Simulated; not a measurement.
These are results of DFT PBE, scalar-relativistic, plane waves, PAW, and for the lanthanide a 4f-in-core norm-conserving potential, not measurements. Settings: cutoff 690 eV, Γ-centred meshes spaced at most about 0.3 Å⁻¹, and about 0.25 Å⁻¹ or finer for metals (2π included), Gaussian smearing. No spin polarisation in the final relaxations.

Temperature and zero-point effects are left out. All come from trial cells, and lower structures may exist.

Problem. Which of these relaxed structures of TbTlO2 is the lowest in energy?
A.

```xyz
4
Lattice="3.0572 0.0000 0.0000 0.0000 3.0572 0.0000 0.0000 0.0000 6.7868" Properties=species:S:1:pos:R:3 pbc="T T T"
Tb    0.0000    0.0000    3.3934
Tl    0.0000    0.0000    0.0000
O     1.5286    1.5286    2.1739
O     1.5286    1.5286    4.6129
```

B.

```xyz
4
Lattice="4.3059 0.0000 0.0000 0.0000 4.3059 0.0000 0.0000 0.0000 3.2068" Properties=species:S:1:pos:R:3 pbc="T T T"
Tb    2.1530    2.1530    0.0000
Tl    0.0000    0.0000    0.0000
O     0.0000    2.1530    1.6034
O     2.1530    0.0000    1.6034
```

C.

```xyz
4
Lattice="3.4073 0.0000 0.0000 -1.7036 2.9508 0.0000 0.0000 0.0000 7.4063" Properties=species:S:1:pos:R:3 pbc="T T T"
Tb    0.0000    0.0000    3.7032
Tl    1.7036    0.9836    0.0000
O     1.7036    0.9836    2.4748
O     1.7036    0.9836    4.9315
```

Solution. C. It has space group P-6m2 (No. 187); the next, A, with Tb and Tl ordered on caesium chloride sites, space group P4/mmm (No. 123), lies 244 meV/atom higher. Counting O atoms around Tb and Tl (those within 1.25 times the shortest such distance or 1.15 times the sum of covalent radii, 1.27 where that leaves under three; the shortest distance is added where it exceeds 1.18 times the sum of covalent radii), the lowest has Tb 6, Tl 2 and the next has Tb 8, Tl 8 from 3.1 Å.

These runs have no spin–orbit coupling, which can matter for Tl. Cells relaxed within their symmetry can be saddle points. Some structure types and database cells were kept out of the candidates from the start, so a known form may be missing.

The lanthanide is trivalent by construction, without f bands, f moments or other valences.

Cost: 3 of the runs behind this (PBE cell relaxation; inputs of 4 atoms) took 89 s to 3.1 min of wall time each, on one thread of Intel Xeon at 2.7 GHz. Launch command: `dft run input.yaml --threads 1 --pin off --max-ram 2560MiB --backend cpu --events-out ev --progress --plain --runs-dir out`. The hosts were shared, so the times are rough. The program was a development build.
